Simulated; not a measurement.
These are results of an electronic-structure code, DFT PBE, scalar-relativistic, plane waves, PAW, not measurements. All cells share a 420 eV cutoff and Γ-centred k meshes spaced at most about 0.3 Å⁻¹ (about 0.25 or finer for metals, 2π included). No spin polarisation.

All energies are static (0 K, no zero-point motion).

Two forms of Rb2AlH4 were relaxed alike.

1.

```xyz
7
Lattice="7.0532 0.0000 0.0000 -3.5266 6.1083 0.0000 0.0000 0.0000 6.3075" Properties=species:S:1:pos:R:3 pbc="T T T"
Rb    0.0000    4.0722    3.1538
Rb    3.5266    2.0361    3.1538
Al    0.0000    0.0000    0.0000
H     0.0000    4.0722    0.3727
H     3.5266    2.0361    0.3727
H     3.5266    2.0361    5.9348
H     0.0000    4.0722    5.9348
```

2.

```xyz
7
Lattice="-1.9394 1.9394 9.4779 1.9394 -1.9394 9.4779 1.9394 1.9394 -9.4779" Properties=species:S:1:pos:R:3 pbc="T T T"
Rb    0.0000    0.0000    6.9618
Rb    0.0000    0.0000   11.9939
Al    0.0000    0.0000    0.0000
H     1.9394    0.0000    0.0000
H     0.0000    0.0000    1.6655
H     0.0000    1.9394    0.0000
H     0.0000    0.0000   17.2902
```

**Question.** Which is lower in energy, and by how much?

**Answer.** Cell 2 is lower, by 0.57 eV/atom. Cell 1 has space group P6/mmm (No. 191), 38.8 Å³/atom and no gap on its mesh; cell 2 has space group I4/mmm (No. 139), 20.4 Å³/atom and no gap. Counting H atoms around Al and Rb (those within 1.25 times the shortest such distance or 1.15 times the sum of covalent radii; a plus sign parts nearer from farther groups; the shortest distance is added where it is long for a bond), cell 1 has Rb 2, Al 12 from 4.1 Å and cell 2 has Rb 4+4, Al 2+4. Cell 1 holds H–H pairs as short as in free H₂ molecules (shortest 0.75 Å); in cell 2 the shortest H–H distance is 2.56 Å. The denser one is the lower, and pressure would at first widen the difference. Both come from invented guesses.

With hydrogen, zero-point motion can shift such differences by 10 meV/atom or more. Cells relaxed within their symmetry can be saddle points.
